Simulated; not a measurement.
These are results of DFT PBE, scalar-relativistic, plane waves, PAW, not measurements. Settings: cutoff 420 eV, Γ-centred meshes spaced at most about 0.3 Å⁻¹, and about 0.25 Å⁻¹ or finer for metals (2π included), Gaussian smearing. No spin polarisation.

All energies are static (0 K, no zero-point motion).

Compare these two cells of Ba2HfC2, each relaxed at this level.

1. Space group P4/mmm (No. 123), tetragonal, a = 5.217 Å, c = 4.775 Å. Ba is surrounded by 4 C at 3.14 Å, 4 Hf at 3.54 Å, 4 Ba at 3.69 Å and 4 C at 4.00 Å; around Hf lie 8 Ba at 3.54 Å and 8 C at 3.74 Å; C is surrounded by 1 C at 1.28 Å, 4 Ba at 3.14 Å, 1 C at 3.50 Å, 4 Hf at 3.74 Å and 4 Ba at 4.00 Å.

2. Space group P-3m1 (No. 164), trigonal, a = 5.235 Å, c = 5.706 Å. Ba is surrounded by 3 C at 3.03 Å, 3 C at 3.39 Å, 3 Ba at 3.48 Å and 3 Hf at 3.62 Å; Hf has 2 C at 2.18 Å, 2 C at 3.53 Å and 6 Ba at 3.62 Å; C has 1 C at 1.35 Å, 1 Hf at 2.18 Å, 3 Ba at 3.03 Å and 3 Ba at 3.39 Å.

Question: Which form is favoured at zero pressure, and by what margin per atom?

Answer: Cell 2 is lower, by 0.65 eV/atom. Cell 1 has space group P4/mmm (No. 123), 26.0 Å³/atom and no gap on its mesh; cell 2 has space group P-3m1 (No. 164), 27.1 Å³/atom and no gap. Counting C atoms around Ba and Hf (those within 1.25 times the shortest such distance or 1.15 times the sum of covalent radii, 1.27 where that leaves under three; a plus sign parts nearer from farther groups; the shortest distance is added where it exceeds 1.18 times the sum of covalent radii), cell 1 has Ba 4, Hf 8 from 3.7 Å and cell 2 has Ba 3+3, Hf 2. Cell 1 and cell 2 both hold C–C pairs. The lower one is the more open, so pressure narrows the difference. Even the lower one lies +0.31 eV/atom against the reference forms of the elements (uncorrected), so neither is stable at this level. Both come from invented guesses. The lowest form computed isn't among them: it has space group C2/m (No. 12), 25.8 Å³/atom and lies 122 meV/atom below the best shown.

These runs have no spin–orbit coupling, which can matter for Hf. Cells relaxed within their symmetry can be saddle points. Some candidate types were left out of the draw beforehand, so a known form may be missing.
